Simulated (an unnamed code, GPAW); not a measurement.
RbSnI₃: GLLB-SC, run from Python

These are simulated results from GPAW 26.7.0, not measurements. The cell was built from a prototype and was relaxed with r2SCAN in plane waves (unnamed code). It may be hypothetical. All runs are without spin polarisation.

The symmetry is Pm-3m (No. 221, cubic); conventional cell a = 6.224 Å, 48.22 Å³ an atom. Rb has 12 I at 4.40 Å; Sn has 6 I at 3.11 Å; I has 2 Sn at 3.11 Å and 4 Rb at 4.40 Å.

GLLB-SC is a model potential. Its fundamental gap is the Kohn-Sham gap plus a derivative discontinuity, which the script evaluates at the band edges among the listed k points. Its total energy isn't variational and serves nothing here.

run.py reads:

```python
import json
from ase import Atoms
from gpaw import GPAW, PW, FermiDirac

atoms = Atoms(['Rb', 'Sn', 'I', 'I', 'I'],
              cell=[[6.22412575, 0.0, 0.0], [0.0, 6.22412575, 0.0], [0.0, 0.0, 6.22412575]],
              scaled_positions=[[0.0, 0.0, 0.0], [0.5, 0.5, 0.5], [0.5, 0.5, 0.0], [0.5, 0.0, 0.5], [0.0, 0.5, 0.5]],
              pbc=True)
calc = GPAW(mode=PW(400), xc='GLLBSC', kpts={'size': (4, 4, 4), 'gamma': True},
            occupations=FermiDirac(0.02), maxiter=100, legacy_gpaw=True, txt='gpaw.txt')
atoms.calc = calc
res = {'energy': atoms.get_potential_energy(force_consistent=True)}
res['electrons'] = calc.get_number_of_electrons()
res['k'] = calc.get_ibz_k_points().tolist()
res['levels'] = [calc.get_eigenvalues(kpt=i).tolist() for i in range(len(res['k']))]
points = [[0.0, 0.0, 0.0], [0.0, 0.5, 0.0], [0.5, 0.5, 0.0], [0.5, 0.5, 0.5]]
bands = calc.fixed_density(kpts=points, symmetry='off', nbands=round(res['electrons']) // 2 + 6, convergence={'bands': -2}, txt='bands.txt')
res['points'] = [bands.get_eigenvalues(kpt=i).tolist() for i in range(len(points))]
homo, lumo = bands.get_homo_lumo()
potential = calc.hamiltonian.xc.response.calculate_discontinuity_potential(homo, lumo)
res['discontinuity'] = bands.hamiltonian.xc.response.calculate_discontinuity(potential)
json.dump(res, open('results.json', 'w'))
print('free energy (eV):', round(res['energy'], 5))
```

Command: `python run.py`.

The log gpaw.txt, trimmed of paths, versions and times, then the last line on the terminal. An iter line gives the energy in eV and the logarithms of the changes of orbitals (plane waves alone) and density (c: converged):

```
___ ___ ___ _ _ _
 |   |   |_  | | | |

 | | | | | . | | | |

 |__ |  _|___|_____|  26.7.0
 |___|_|

Input parameters:
  kpts: {gamma: True,
         size: (4, 4, 4)}
  maxiter: 100
  mode: {ecut: 400.0,
         name: pw}
  occupations: {fixmagmom: False,
                name: fermi-dirac,
                width: 0.02}
  xc: GLLBSC

System changes: positions, numbers, cell, pbc, initial_charges, initial_magmoms

Initialize ...

species:
  Rb:
    name:    Rubidium
    Z:       37.0
    valence: 9
    core:    28
    charge:  0.0  # [|e|]
    compensation charges:
      type: gauss
      rc: 0.38  # [Å]
      lmax: 2
    cutoffs:
      filter: 2.43  # [Å]
      core: 1.99  # [Å]
    projectors
    | kind |    occ | energy [eV] | rcut [Å] |

    |------|--------|-------------|----------|

    |   4s |  2.000 |     -31.799 |    1.376 |

    |   5s |  1.000 |      -3.005 |    1.376 |

    |   4p |  6.000 |     -15.869 |    1.270 |

    |    p |        |      11.343 |    1.270 |

    |    d |        |       0.000 |    1.217 |

    Using partial waves for Rb as LCAO basis

  Sn:
    name:    Tin
    Z:       50.0
    valence: 14
    core:    36
    charge:  0.0  # [|e|]
    compensation charges:
      type: gauss
      rc: 0.38  # [Å]
      lmax: 2
    cutoffs:
      filter: 2.23  # [Å]
      core: 2.35  # [Å]
    projectors
    | kind |    occ | energy [eV] | rcut [Å] |

    |------|--------|-------------|----------|

    |   5s |  2.000 |     -11.581 |    1.201 |

    |   5p |  2.000 |      -5.035 |    1.270 |

    |   4d | 10.000 |     -27.256 |    1.185 |

    |    s |        |      15.630 |    1.201 |

    |    p |        |      22.176 |    1.270 |

    |    d |        |      -0.045 |    1.185 |

    Using partial waves for Sn as LCAO basis

  I:
    name:    Iodine
    Z:       53.0
    valence: 7
    core:    46
    charge:  0.0  # [|e|]
    compensation charges:
      type: gauss
      rc: 0.37  # [Å]
      lmax: 2
    cutoffs:
      filter: 2.06  # [Å]
      core: 2.96  # [Å]
    projectors
    | kind |    occ | energy [eV] | rcut [Å] |

    |------|--------|-------------|----------|

    |   5s |  2.000 |     -20.049 |    1.164 |

    |   5p |  5.000 |     -10.166 |    1.164 |

    |    s |        |       7.162 |    1.164 |

    |    p |        |      17.045 |    1.164 |

    |    d |        |       0.000 |    1.164 |

    Using partial waves for I as LCAO basis

Reference energy: -829367.382328  # eV

Spin-paired calculation

Convergence criteria:
 Maximum [total energy] change in last 3 cyles: 0.0005 eV / valence electron
 Maximum integral of absolute [dens]ity change: 0.0001 electrons / valence electron
 Maximum integral of absolute [eigenst]ate change: 4e-08 eV^2 / valence electron
 Maximum number of scf [iter]ations: 100
 (Square brackets indicate name in SCF output, whereas a 'c' in
 the SCF output indicates the quantity has converged.)

Symmetries present (total): 48

  ( 1  0  0)  ( 1  0  0)  ( 1  0  0)  ( 1  0  0)  ( 1  0  0)  ( 1  0  0)
  ( 0  1  0)  ( 0  1  0)  ( 0  0  1)  ( 0  0  1)  ( 0  0 -1)  ( 0  0 -1)
  ( 0  0  1)  ( 0  0 -1)  ( 0  1  0)  ( 0 -1  0)  ( 0  1  0)  ( 0 -1  0)

  ( 1  0  0)  ( 1  0  0)  ( 0  1  0)  ( 0  1  0)  ( 0  1  0)  ( 0  1  0)
[... 24 lines left out ...]
  ( 0  0  1)  ( 0  0  1)  ( 0  0 -1)  ( 0  0 -1)  ( 0 -1  0)  ( 0 -1  0)
  ( 0  1  0)  ( 0 -1  0)  ( 0  1  0)  ( 0 -1  0)  ( 0  0  1)  ( 0  0 -1)

64 k-points: 4 x 4 x 4 Monkhorst-Pack grid + [1/8,1/8,1/8]
10 k-points in the irreducible part of the Brillouin zone
       k-points in crystal coordinates                weights
   0:     0.00000000    0.00000000    0.00000000          1/64
   1:     0.25000000    0.00000000    0.00000000          6/64
   2:     0.25000000    0.25000000    0.00000000         12/64
   3:     0.25000000    0.25000000    0.25000000          8/64
   4:     0.50000000    0.00000000    0.00000000          3/64
   5:     0.50000000    0.25000000    0.00000000         12/64
   6:     0.50000000    0.25000000    0.25000000         12/64
   7:     0.50000000    0.50000000    0.00000000          3/64
   8:     0.50000000    0.50000000    0.25000000          6/64
   9:     0.50000000    0.50000000    0.50000000          1/64

Wave functions: Plane wave expansion
  Cutoff energy: 400.000 eV
  Number of coefficients (min, max): 4356, 4416
  Pulay-stress correction: 0.000000 eV/Ang^3 (de/decut=0.000000)
  Using FFTW library
  ScaLapack parameters: grid=1x1, blocksize=None
  Wavefunction extrapolation:
    Improved wavefunction reuse through dual PAW basis

Occupation numbers: Fermi-Dirac:
  width: 0.0200  # eV

Eigensolver
   Davidson(niter=2)

Densities:
  Coarse grid: 30*30*30 grid
  Fine grid: 60*60*60 grid
  Total Charge: 0.000000

Density mixing:
  Method: separate
  Backend: msr1
  Linear mixing parameter: 0.05
  old densities: 10
  Width of damping distribution: 1.1
  Damping of long wavelength oscillations: 20

Hamiltonian:
  XC and Coulomb potentials evaluated on a 60*60*60 grid
  Using the GLLBSC Exchange-Correlation functional
  External potential:
    NoExternalPotential

XC parameters: GLLBSC functional being used consists of
  -----------------------------------------------------------------------
  | Weight | Module     | Description                                   |

  -----------------------------------------------------------------------
  |  1.000 | SCREENING  | GGA_X_PBE_SOL with 2 nearest neighbor stencil |

  |  1.000 | RESPONSE   | eps=0.0500 eV                                 |

  |  1.000 | XC         | GGA_C_PBE_SOL with 2 nearest neighbor stencil |

  -----------------------------------------------------------------------

Total number of cores used: 1

Number of atoms: 5
Number of atomic orbitals: 26
Number of bands in calculation: 26
Number of valence electrons: 44
Bands to converge: occupied

... initialized

Initializing position-dependent things.

Density initialized from atomic densities
Creating initial wave functions:
  26 bands from LCAO basis set

     .--------------.
    /|              |

   / |              |

  /  |              |

 *   |              |

 |   |              |

 | I |     Sn       |

 |   |              |

 |   .---I----------.
 |  /              /
 | /       I      /
 |/              /
 Rb-------------*
Positions:
   0 Rb     0.000000    0.000000    0.000000    ( 0.0000,  0.0000,  0.0000)
   1 Sn     3.112063    3.112063    3.112063    ( 0.0000,  0.0000,  0.0000)
   2 I      3.112063    3.112063    0.000000    ( 0.0000,  0.0000,  0.0000)
   3 I      3.112063    0.000000    3.112063    ( 0.0000,  0.0000,  0.0000)
   4 I      0.000000    3.112063    3.112063    ( 0.0000,  0.0000,  0.0000)

Unit cell:
           periodic     x           y           z      points  spacing
  1. axis:    yes    6.224126    0.000000    0.000000    30     0.2075
  2. axis:    yes    0.000000    6.224126    0.000000    30     0.2075
  3. axis:    yes    0.000000    0.000000    6.224126    30     0.2075

  Lengths:   6.224126   6.224126   6.224126
  Angles:   90.000000  90.000000  90.000000

Effective grid spacing dv^(1/3) = 0.2075

iter:   1   -16.666853
iter:   2   -16.530854   -0.97  -1.33
iter:   3   -15.635781   -1.74  -1.22
iter:   4   -15.658067   -2.11  -1.53
iter:   5   -15.462583   -2.07  -1.46
iter:   6   -15.324991   -3.16  -1.96
iter:   7   -15.316506   -4.44  -1.89
iter:   8   -15.278949   -3.92  -1.91
iter:   9   -15.277494   -4.42  -2.19
iter:  10   -15.272901c  -4.41  -2.38
iter:  11   -15.273259c  -4.84  -2.74
iter:  12   -15.271949c  -5.27  -3.28
iter:  13   -15.272020c  -6.16  -3.75
iter:  14   -15.271810c  -6.86  -4.12c
iter:  15   -15.271775c  -7.40  -4.40c
iter:  16   -15.271647c  -7.79c -4.41c

Converged after 16 iterations.

Energy contributions relative to reference atoms: (reference = -829367.382328)

Kinetic:       +164.115646
Potential:     -156.898885
External:        +0.000000
XC:             -24.261021
Entropy (-ST):   -0.000000
Local:           +1.772613
SIC:             +0.000000
--------------------------
Free energy:    -15.271647
Extrapolated:   -15.271647

GLLBSC response reference energy: 2.55582 eV (from HOMO)

Showing only first 2 kpts
 Kpt  Band  Eigenvalues  Occupancy
  0    20      0.20083    2.00000
  0    21      0.20083    2.00000
  0    22      5.24009    0.00000
  0    23      7.36841    0.00000

  1    20      0.14586    2.00000
  1    21      0.28039    2.00000
  1    22      5.55410    0.00000
  1    23      5.75148    0.00000

Fermi level: 2.80380

Gap: 0.519 eV
Transition (v -> c):
  (s=0, k=9, n=21, [0.50, 0.50, 0.50]) -> (s=0, k=9, n=22, [0.50, 0.50, 0.50])
No difference between direct/indirect transitions

free energy (eV): -15.27165
```

The gap in the log is over the mesh alone; results.json adds the listed points. GLLB-SC gives a gap of 0.73 eV (0.519 eV Kohn-Sham over the listed points plus 0.212 eV discontinuity). On the same cell, plane-wave PBE (unnamed code, 4×4×4 k points and the special points) gives a gap of 0.35 eV and r2SCAN a gap of 0.47 eV; on shared hosts these took about 6.9 and 16 core-seconds on the 5-atom cell. Spin-orbit coupling, left out in all these runs, can cut or reorder the gap by tenths of an eV, up to about 1 eV with Pb or Bi.

Spin-orbit coupling is left out, which matters wherever the heavy atoms make up the band edges.
